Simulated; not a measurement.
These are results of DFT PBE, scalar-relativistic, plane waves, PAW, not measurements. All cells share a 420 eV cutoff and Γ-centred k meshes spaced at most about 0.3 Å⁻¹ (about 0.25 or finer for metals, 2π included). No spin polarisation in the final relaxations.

Temperature and zero-point effects are left out.

Two relaxed structures of W₃C:

1.

Space group Pm-3m (No. 221). a = 3.826 Å, b = 3.826 Å, c = 3.826 Å, α = 90.00°, β = 90.00°, γ = 90.00°
```
atom  site  symmetry       x       y       z
   W    3c    4/mm.m  0.0000  0.5000  0.5000
   C    1a      m-3m  0.0000  0.0000  0.0000
```

2.

Space group Pm-3m (No. 221). a = 4.102 Å, b = 4.102 Å, c = 4.102 Å, α = 90.00°, β = 90.00°, γ = 90.00°
```
atom  site  symmetry       x       y       z
   W    3d    4/mm.m  0.5000  0.0000  0.0000
   C    1a      m-3m  0.0000  0.0000  0.0000
```

Problem. Which form is favoured at zero pressure, and by what margin per atom?

Solution. Cell 2 is lower, by 0.32 eV/atom. Cell 1 has the Cu3Au (L1_2) type, space group Pm-3m (No. 221), 14.0 Å³/atom and no gap on its mesh; cell 2 has the anti-ReO3 type, space group Pm-3m (No. 221), 17.3 Å³/atom and no gap. Counting W atoms around C (those within 1.25 times the shortest such distance or 1.15 times the sum of covalent radii, 1.27 where that leaves under three), cell 1 has C 12 and cell 2 has C 6. The lower one is the more open, so pressure narrows the difference. Even the lower one lies +1.14 eV/atom against the reference forms of the elements (uncorrected), so neither is stable at this level. Both come from invented guesses.

These runs have no spin–orbit coupling, which can matter for W. Cells relaxed within their symmetry can be saddle points.

The two cells share the same tungsten framework, an fcc array with a quarter of its sites missing, and differ only in where carbon sits. In the Cu3Au-type cell carbon fills the missing metal site, where its 12 neighbours are as far away as tungsten atoms are from each other, much too far for good overlap between W 5d and C 2p. In the anti-ReO3 type it occupies an octahedral hole with 6 close neighbours, and the stronger covalent bonding probably accounts for the 0.32 eV/atom preference, despite the larger volume.

That gain comes at a price: the small hole pushes the framework apart, and the metal site stays empty. Both weaken the W–W bonding that makes elemental tungsten so cohesive, which fits the energy of +1.14 eV/atom. The ranking therefore says which carbon site suits this framework, not what W₃C would adopt. Because the known hexagonal monocarbide WC is itself stable against the elements, the driving force for decomposition into WC and tungsten should be larger still.

Run times: of two of the runs behind this (PBE cell relaxation; inputs of 4 atoms), the shorter needed 52 s of wall time and the longer 80 s, on one thread of Intel Xeon at 2.5 GHz (Skylake/Cascade Lake). Launch command: `dft run input.yaml --threads 1 --pin off --max-ram 2560MiB --backend cpu --events-out ev --progress --plain --runs-dir out`. The hosts were shared, so the times are rough. The program was a development build.
